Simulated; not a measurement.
Sr₂PbSe₃ as one 6-atom ordering (P-3m1) on the rocksalt lattice, relaxed with r2SCAN. The symmetry is P-3m1 (No. 164, trigonal); conventional cell a = 4.418 Å, c = 10.834 Å, 30.52 Å³ an atom. Around Pb lie 6 Se at 3.12 Å; around Sr lie 6 Se at 3.12–3.13 Å; around Se lie 3 Sr at 3.12 Å and 3 Pb at 3.12 Å; around Se lie 6 Sr at 3.13 Å.

4 runs of a plane-wave code on this cell differ in the functional (and in the settings that go with it). Levels are in eV from each run's valence top; v1 is the last filled band, c1 the first empty one.

Run A, mean stress +0.6 GPa (compression positive):
```
point     v2     v1    c1    c2
    Γ  -0.57  -0.57  1.91  3.25
    M  -0.97  -0.94  2.36  2.62
    K  -1.08  -0.59  3.22  3.22
```

Run B, mean stress 0.0 GPa (compression positive):
```
point     v2     v1    c1    c2
    Γ  -0.63  -0.63  2.31  3.60
    M  -1.02  -0.92  2.74  3.00
    K  -1.14  -0.57  3.62  3.62
```

Run C, mean stress -0.1 GPa (compression positive):
```
point     v2     v1    c1    c2
    Γ  -0.74  -0.74  3.19  4.64
    M  -1.16  -1.04  3.75  3.96
    K  -1.30  -0.65  4.62  4.62
```

Run D, mean stress -0.1 GPa (compression positive):
```
point     v2     v1    c1    c2
    Γ  -0.71  -0.71  2.57  3.98
    M  -1.13  -1.00  3.09  3.31
    K  -1.26  -0.61  3.96  3.96
```

Q: Match the runs to PBE, r2SCAN, HSE06, PBE0.

A: A is PBE, B is r2SCAN, C is PBE0, D is HSE06. In order of the gap: PBE 1.68, r2SCAN 2.12, HSE06 2.36, PBE0 2.98 eV.

These are computed values for a spin-unpolarised cell that may be hypothetical; none is a measurement.

Spin-orbit coupling is left out; in compounds of Pb, Bi, Tl or Hg it can lower a gap by up to about 1 eV, split its edges or invert the bands.

The program warns that its thresholds are loose for a hybrid's stress.

The meshes of the hybrids are coarse, so their gaps aren't converged to the digits shown.

Wall-clock times with 6 atoms in the input: PBE band structure, 11 s; r2SCAN single point, 13 s; PBE relaxation, 22 s; r2SCAN relaxation, 43 s; HSE06 single point, 4.4 min; PBE0 single point, 4.4 min. They ran on 4 threads of Arm Neoverse N1. Launch command: `dft run input.yaml --threads 4 --pin off --max-ram 5529MiB --backend cpu --events-out ev --progress --plain --runs-dir out`. Each time covers all that its run computed. The hosts were shared with other jobs. The program was a development build.
